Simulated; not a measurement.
SrFBr as a Janus 1T monolayer was relaxed with 5 functionals, cell and atoms free, the symmetry of the start kept (meshes: PBE 6×6×1, r2SCAN 6×6×1, PBEsol 6×6×1, LDA 6×6×1, HSE06 6×6×1). The cell comes from a prototype generator: it can be a known phase or a hypothetical one. Spin polarisation is off.

The LDA result:
```cif
data_structure
_symmetry_space_group_name_H-M 'P 1'
_symmetry_Int_Tables_number 1
_cell_length_a 3.9947
_cell_length_b 3.9947
_cell_length_c 30.2411
_cell_angle_alpha 90.000
_cell_angle_beta 90.000
_cell_angle_gamma 120.000
_cell_volume 417.92
loop_
_atom_site_label
_atom_site_type_symbol
_atom_site_fract_x
_atom_site_fract_y
_atom_site_fract_z
_atom_site_occupancy
Sr1 Sr 0.00000 0.00000 0.30851 1
F1 F 0.33333 0.66667 0.33537 1
Br1 Br 0.66667 0.33333 0.24894 1
```
Two periodic directions, a and b.

The sheet's in-plane cell has a = 3.995 Å, b = 3.995 Å (γ = 120.0°), and its outermost atoms lie 2.61 Å apart along the normal. Around Sr lie 3 F at 2.45 Å and 3 Br at 2.93 Å; around F lie 3 Sr at 2.45 Å; around Br lie 3 Sr at 2.93 Å.

Task: How does the cell change with PBEsol?

Result: a = 4.064 Å; the area differs by +3.5 % from LDA's. Around Sr lie 3 F at 2.49 Å and 3 Br at 2.96 Å; around F lie 3 Sr at 2.49 Å; around Br lie 3 Sr at 2.96 Å.

Task: What lattice does HSE06 give?

Result: a = 4.114 Å; the area differs by +6.0 % from LDA's. Sr is surrounded by 3 F at 2.52 Å and 3 Br at 2.98 Å; F is surrounded by 3 Sr at 2.52 Å; Br is surrounded by 3 Sr at 2.98 Å.

Task: Held at the r2SCAN cell, what mean stress do LDA and PBE find, and does its sign point to their own minimum?

Result: Yes. LDA -1.79 N/m, and its relaxed area is -5.6 % from r2SCAN's; PBE +0.44 N/m, and its relaxed area is +1.1 % from r2SCAN's. Compression counts positive, so a positive stress asks for a larger cell.

Wall time of the runs with 3 atoms in the input: LDA single point, 5.8 s; PBE band structure, 7.8 s; PBEsol relaxation, 10 s; LDA relaxation, 13 s; PBE relaxation, 16 s; r2SCAN relaxation, 27 s; HSE06 relaxation, 6 min. They ran on 4 threads of Intel Xeon Platinum 8375C (Ice Lake). Launch command: `dft run input.yaml --threads 4 --pin off --max-ram 5529MiB --backend cpu --events-out ev --progress --plain --runs-dir out`. The times give a sense of scale, and aren't a controlled comparison. The hosts were shared, and the program was a development build.
